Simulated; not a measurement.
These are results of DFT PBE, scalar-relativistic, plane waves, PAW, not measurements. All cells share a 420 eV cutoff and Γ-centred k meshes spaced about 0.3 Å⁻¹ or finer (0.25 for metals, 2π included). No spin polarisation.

A search over trial structures of Nb3Sn2S2 gave this relaxed cell.

```cif
data_structure
_symmetry_space_group_name_H-M 'Cmmm'
_symmetry_Int_Tables_number 65
_cell_length_a 3.3657
_cell_length_b 26.2305
_cell_length_c 3.3149
_cell_angle_alpha 90.000
_cell_angle_beta 90.000
_cell_angle_gamma 90.000
_cell_volume 292.65
loop_
_atom_site_label
_atom_site_type_symbol
_atom_site_symmetry_multiplicity
_atom_site_Wyckoff_symbol
_atom_site_fract_x
_atom_site_fract_y
_atom_site_fract_z
_atom_site_occupancy
Nb1 Nb 4 j 0.50000 0.06409 0.50000 1
Nb2 Nb 2 a 0.00000 0.00000 0.00000 1
Sn1 Sn 4 j 0.50000 0.19996 0.50000 1
S1 S 4 i 0.00000 0.09965 0.00000 1
```

Question: Is it a true minimum?

Answer: As far as tested, yes. The phonons at Γ show no imaginary mode. (Phonon run: 10×10×10 k mesh, Gaussian smearing of 0.10 eV.) After random moves of the atoms it relaxes back. Other q points weren't tested. The optical modes at Γ run from 25 to 315 cm⁻¹. Around Nb on a site of symmetry m2m lie 4 S at 2.54 Å, 4 Nb at 2.90 Å, 5 Nb at 3.31–3.37 Å and 1 Sn at 3.56 Å; around Nb on a site of symmetry mmm lie 2 S at 2.61 Å, 8 Nb at 2.90 Å and 4 Nb at 3.31–3.37 Å; Sn has 2 Sn at 3.12 Å, 4 Sn at 3.31–3.37 Å, 4 S at 3.54 Å and 1 Nb at 3.56 Å; S has 5 Nb at 2.54–2.61 Å, 4 S at 3.31–3.37 Å and 4 Sn at 3.54 Å.

An odd number of electrons in the primitive cell allows no gap without spin; a larger cell or a magnetic state could open one. Phonons of metals hang on the k mesh and the smearing.

Wall time of the runs, where recorded: PBE cell relaxation (7 atoms), 8.7 min on one thread; PBE phonon run, 27 min on 3 threads. They ran on AMD EPYC 7R43 (Zen 3). Launch command of the longer: `dft run input.yaml --threads 3 --pin off --max-ram 7680MiB --backend cpu --events-out ev --progress --plain --runs-dir out`. This isn't a like-for-like benchmark. The hosts were shared, and the program was a development build.
